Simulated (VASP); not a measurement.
Write the native input for VASP 6.6.1 that does the following.

```yaml
Task: relaxation of cell and atoms
Functional: PBE
Potentials_or_basis: VASP PAW PBE potentials, release 64 (Al, Ga_d, N)
Cutoff: 520 eV
k_mesh: 6 × 6 × 3
Occupations: gaussian, width 0.15 eV
Spin: no spin polarisation
Further_INCAR_settings: PREC = Normal; ALGO = Fast; EDIFF = 0.0001; IBRION = 2; EDIFFG = -0.08; NSW = 24; ISIF = 3
```

The structure of AlGaN2 lies in POSCAR:

```
AlGaN2
1.0
    3.2218303200      0.0000000000      0.0000000000
   -1.6109151600      2.7901869000      0.0000000000
    0.0000000000      0.0000000000      5.2060686800
Al Ga N
1 1 2
Direct
    0.0000000000      0.0000000000      0.0000000000
    0.3333333300      0.6666666700      0.5000000000
    0.0000000000      0.0000000000      0.3800000000
    0.3333333300      0.6666666700      0.8800000000
```

The cell was built by a generator and needn't be a form met in nature.

These files were run (other wordings do the same):

INCAR

```
PREC = Normal
ENCUT = 520
EDIFF = 1E-4
ISMEAR = 0
SIGMA = 0.15
LREAL = False
LASPH = True
NELM = 60
ALGO = Fast
ISIF = 3
LWAVE = False
LCHARG = False
GGA = PE
IBRION = 2
NSW = 24
EDIFFG = -0.08
```

KPOINTS

```
regular mesh
0
Gamma
  6 6 3
```

Potentials or basis: VASP PAW PBE potentials, release 64 (Al, Ga_d, N).

Launch:

```console
$ cat potpaw_PBE.64/Al/POTCAR potpaw_PBE.64/Ga_d/POTCAR potpaw_PBE.64/N/POTCAR > POTCAR
$ mpirun -np 1 vasp_std > vasp.out
```

Results of the run:

| Item | Value |
| --- | --- |
| Relaxed volume | 11.18 Å³/atom |
| Relaxed cell | a = 3.171 Å, b = 3.171 Å, c = 5.132 Å, α = 90.00°, β = 90.00°, γ = 120.00° |
| Space group after relaxing (to 0.05 Å) | P3m1 (No. 156) |
| Energy gained by relaxing | 22.5 meV/atom |
| Ionic steps | 6 |
| Pressure after relaxing | 0.7 GPa |
| Largest force after relaxing | 0.046 eV/Å |
| Band gap on the k mesh | 2.72 eV, direct |

Wall time 16 s on 1 thread of Intel(R) Xeon(R) 6975P-C (Granite Rapids), on a shared host, peak memory 0.13 GiB.
